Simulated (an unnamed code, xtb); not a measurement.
## Ligand exchange: C2H5ClSi + C3H9N → C2H7NSi + C3H7Cl

Species: C2H5ClSi `C=C[SiH2]Cl`, singlet; C3H9N (propylamine) `CCCN`, singlet; C2H7NSi `C=C[SiH2]N`, singlet; C3H7Cl (1-chloropropane) `CCCCl`, singlet. The partners trade Cl for NH2: Si–Cl and C–NH2 bonds give way to Si–NH2 and C–Cl.

Shapes, held fixed at every level: PBE0-D4/def2-TZVP. Flexible molecules stand in one conformer, not always the lowest. Programs: unnamed code, xtb 6.7.1. Electronic energies: no zero-point or thermal term.

Estimate ΔE of this reaction.

The highest level, CCSD(T)/CBS estimate, gives ΔE = +31.5 kJ/mol; the levels span +31.4 to +93.1. GFN1-xTB strays far from the other rows. The column of differences is taken from that level and isn't an error. No measured value is set beside it here. The CBS estimate extrapolates MP2 from def2-TZVPP and def2-QZVPP and adds CCSD(T) − MP2 in the triple-zeta set, cores frozen. Core time is wall time times threads, on shared x86 and Arm servers, and rough.

| level | kind | ΔE (kJ/mol) | less CCSD(T)/CBS estimate | core time (sum over the molecules) |
| --- | --- | --- | --- | --- |
| GFN1-xTB | semi-empirical | +93.1 | +61.6 | – |
| PBE0-D4/def2-TZVPP | global hybrid | +34.9 | +3.4 | 38 s |
| wB97M-V/def2-TZVPP | range-separated hybrid | +32.0 | +0.5 | 2.3 min |
| wB97X-V/def2-TZVPP | range-separated hybrid | +33.1 | +1.6 | 96 s |
| B2PLYP/def2-TZVPP | double hybrid | +31.4 | -0.1 | 65 s |
| MP2/def2-TZVPP | perturbation theory | +31.9 | +0.4 | – |
| CCSD/def2-TZVPP | coupled cluster or CI | +33.3 | +1.8 | – |
| CCSD(T)/CBS estimate | coupled cluster or CI | +31.5 | 0.0 | 26 min |

Time and hardware: 1 to 4 threads of various Arm Neoverse and Intel Xeon processors (where recorded). For example: PBE0-D4/def2-TZVP vibrational analysis in the unnamed code (3 runs, 9 to 11 atoms), 2.8 to 5.3 min each on 2 threads. The times give a sense of scale, and aren't a controlled comparison. Some hosts were shared, so the times are rough. The unnamed code was a development build.
